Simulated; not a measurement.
Relaxing zinc (beta-Sn type)

Computed with DFT, LDA (PW92), plane waves (420 eV) with PAW, scalar-relativistic. (PAW data from PBE, frozen cores regenerated.)

k-point mesh 13×13×9, Fermi-Dirac smearing 0.1 eV, no spin polarisation. Cell and atoms relax.

Starting structure:

```yaml
crystal:
  lattice:
    - [-2.4455159034, 2.4455159034, 1.3352516833]
    - [2.4455159034, -2.4455159034, 1.3352516833]
    - [2.4455159034, 2.4455159034, -1.3352516833]
  atoms:
    - { symbol: Zn, position: [0.0, 0.0, 0.0] }
    - { symbol: Zn, position: [0.75, 0.25, 0.5] }
hamiltonian:
  xc: lda
  pseudopotentials:
    kind: paw
    paw:
      Zn: "pseudopotentials/Zn.paw"
basis:
  ecutwfc: 420
  fft_grid_basis: typed
kpoints:
  mp_grid: { grid: [13, 13, 9], shift: [0, 0, 0] }
magnetization:
  spin_polarized: false
scf:
  occupations: { method: fermi_dirac, width: 0.1 }
relax:
  max_steps: 60
  f_tol: 0.01
  cell: {}
```

Task: The pressure at the start is -2.3 GPa. By how much does the volume change?

Result: From 15.97 to 13.50 Å³ per atom, -15.5 %. The final cell has a = 2.598 Å, b = 4.955 Å, c = 4.195 Å.

The cell has left the beta-Sn structure type; it ends in Cmcm.

Task: How much energy does the relaxation gain?

Result: 247.6 meV per atom.

Path of the relaxation (the plane waves are chosen anew near the end, which can shift the energy a little):

```
step  E − E(final) (meV/atom)  V (Å³/atom)  P (GPa)  max force (eV/Å)
   0                   247.64       15.971    -2.31             0.000
   1                   235.15       15.589    -0.97             0.000
   2                   213.64       15.289     0.01             0.004
   3                   210.48       15.319    -0.22             0.004
   4                   206.15       15.237    -0.13             0.013
   5                   193.45       15.093     0.06             0.058
   6                   170.20       14.868    -0.09             0.071
   7                   130.83       14.540    -0.51             0.072
   8                    91.16       14.029    -0.13             0.066
   9                    62.54       13.547     0.45             0.010
  10                    48.74       13.213     0.34             0.006
  11                    48.60       13.318    -0.18             0.002
  12                    48.51       13.271    -0.21             0.003
  13                    48.45       13.270    -0.01             0.001
  14                    15.19       13.270     2.98             0.007
  15                     3.81       13.394     1.28             0.019
  16                     0.77       13.505    -0.01             0.023
  17                     0.21       13.473     0.16             0.003
  18                     0.19       13.517    -0.14             0.001
  19                     0.17       13.499     0.00             0.000
  20                     0.00       13.499     0.00             0.000
```

The k-point mesh keeps fewer symmetry operations than the starting structure has, so the cell can leave it.

Time and hardware: the run behind this (2 atoms in its input) took 1.7 min on 2 threads of Intel Xeon Platinum 8375C (Ice Lake). The host was shared, so the time is rough. The program was a development build.
